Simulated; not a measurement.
# LuN: the cost of one run

Computed with an electronic-structure code (DFT PBEsol, frozen-core PAW, scalar-relativistic unless said, unless a step's input says otherwise).

1 further run of the same task is left out (set aside as unsound or not needed).

## (1) The structure to begin with

It takes space group Fm-3m (No. 225, cubic). The conventional cell has a = 4.766 Å, b = 4.766 Å, c = 4.766 Å, α = 90.00°, β = 90.00°, γ = 90.00°. Lu (site symmetry m-3m) is surrounded by 6 N at 2.38 Å. Around N (site symmetry m-3m) lie 6 Lu at 2.38 Å.

Structure file:

```cif
data_structure
_symmetry_space_group_name_H-M 'Fm-3m'
_symmetry_Int_Tables_number 225
_cell_length_a 4.7660
_cell_length_b 4.7660
_cell_length_c 4.7660
_cell_angle_alpha 90.000
_cell_angle_beta 90.000
_cell_angle_gamma 90.000
_cell_volume 108.26
loop_
_atom_site_label
_atom_site_type_symbol
_atom_site_symmetry_multiplicity
_atom_site_Wyckoff_symbol
_atom_site_fract_x
_atom_site_fract_y
_atom_site_fract_z
_atom_site_occupancy
Lu1 Lu 4 a 0.00000 0.00000 0.00000 1
N1 N 4 b 0.50000 0.00000 0.00000 1
```

Cartesian axes are those of the input's lattice vectors. The structure goes back to a database entry.

## (2) Cell and atoms relaxed, PAW

File input.yaml:

```yaml
crystal:
  lattice:
    - [0.0, 2.383, 2.383]
    - [2.383, 0.0, 2.383]
    - [2.383, 2.383, 0.0]
  atoms:
    - { symbol: Lu, position: [0.0, 0.0, 0.0] }
    - { symbol: "N", position: [0.5, 0.5, 0.5] }
kpoints:
  mp_grid: { grid: [18, 18, 18] }
scf:
  occupations: { method: fermi_dirac, width: 0.1 }
hamiltonian:
  xc: pbesol
  pseudopotentials: { kind: paw }
relax:
  f_tol: 0.002
  max_steps: 80
  cell: {}
output:
  forces: true
  stress: true
  write_density: true
  write_potential: true
  elf: true
  volumetric_format: npy
```

On the command line:

```
dft run input.yaml --threads 1 --pin off --max-ram 2560MiB --backend cpu --events-out ev --progress --plain --runs-dir out
```

Q: Estimate wall time and peak memory on 1 thread of Intel Xeon Platinum 8488C (Sapphire Rapids), shared host.

About 36 s, with a peak of 0.46 GiB.
